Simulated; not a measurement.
The calculation used DFT PBE, scalar-relativistic, plane waves, PAW. Cutoff 420 eV, Γ-centred meshes of about 0.25 Å⁻¹ or finer for metals and 0.3 Å⁻¹ for insulators (2π included), Gaussian smearing. No spin polarisation.

Temperature and zero-point effects are left out.

Two relaxed structures of SnC₄:

1.

```xyz
15
Lattice="4.2835 0.0000 0.0000 -2.1417 3.7096 0.0000 0.0000 0.0000 15.8931" Properties=species:S:1:pos:R:3 pbc="T T T"
Sn    0.0000    0.0000    7.9466
Sn    2.1417    1.2365    9.5375
Sn    0.0000    2.4731    6.3556
C     3.5696    1.2366    2.2431
C     0.7139    1.2366    2.2431
C     1.4279    0.0000    2.2431
C     2.8556    0.0000    2.2431
C     1.4278    2.4730    2.2431
C     2.8557    2.4730    2.2431
C     0.7139    1.2366   13.6500
C    -0.7139    3.7096   13.6500
C    -0.7139    1.2366   13.6500
C     0.7139    3.7096   13.6500
C     1.4278    2.4731   13.6500
C    -1.4278    2.4731   13.6500
```

2.

```xyz
10
Lattice="4.9174 0.0000 0.0000 -2.4587 4.2586 0.0000 0.0000 0.0000 9.1074" Properties=species:S:1:pos:R:3 pbc="T T T"
Sn    0.0000    2.8391    4.9143
Sn    2.4587    1.4195    4.1932
C     0.0000    2.8391    9.1056
C     0.0000    1.4193    9.1069
C     1.2296    3.5490    9.1069
C    -1.2296    3.5490    9.1069
C     2.4587    1.4195    0.0018
C     3.6883    0.7096    0.0005
C     2.4587    2.8394    0.0005
C     1.2291    0.7096    0.0005
```

Question: Which would you expect to be lower, and how large is the difference?

Answer: Cell 1 is lower, by 20 meV/atom. Cell 1 has space group P-3m1 (No. 164), 16.8 Å³/atom and no gap on its mesh; cell 2 has space group P-3m1 (No. 164), 19.1 Å³/atom and no gap. Counting C atoms around Sn (those within 1.25 times the shortest such distance or 1.15 times the sum of covalent radii; a plus sign parts nearer from farther groups; the shortest distance is added where it exceeds 1.18 times the sum of covalent radii; a slash parts the counts of unlike sites), cell 1 has Sn 6+6 from 4.4 Å/48 from 5.9 Å and cell 2 has Sn 4+13 from 4.2 Å. Cell 1 and cell 2 both hold C–C nets. Even the lower one lies +0.08 eV/atom against the reference forms of the elements (uncorrected), so neither is stable at this level. Both come from trial cells of a structure search.

For metals, differences of a few meV/atom aren't resolved. No dispersion correction is applied, so the spacing and binding between layers, chains or molecules are poorly described (P-3m1 at 16.8 Å³/atom, P-3m1 at 19.1 Å³/atom), and this can change margins and order among such cells. With atoms moved at random, cell 1 came back. Cell 2 had no clear such test and can be a saddle point.

Of two of the runs behind this (PBE cell relaxation; inputs of 10 to 15 atoms), the shorter took 45 s of wall time and the longer 2.7 min, on one thread of Intel Xeon at 2.5 GHz (Skylake/Cascade Lake). Launch command: `dft run input.yaml --threads 1 --pin off --max-ram 2560MiB --backend cpu --events-out ev --progress --plain --runs-dir out`. The hosts were shared, and the program was a development build.
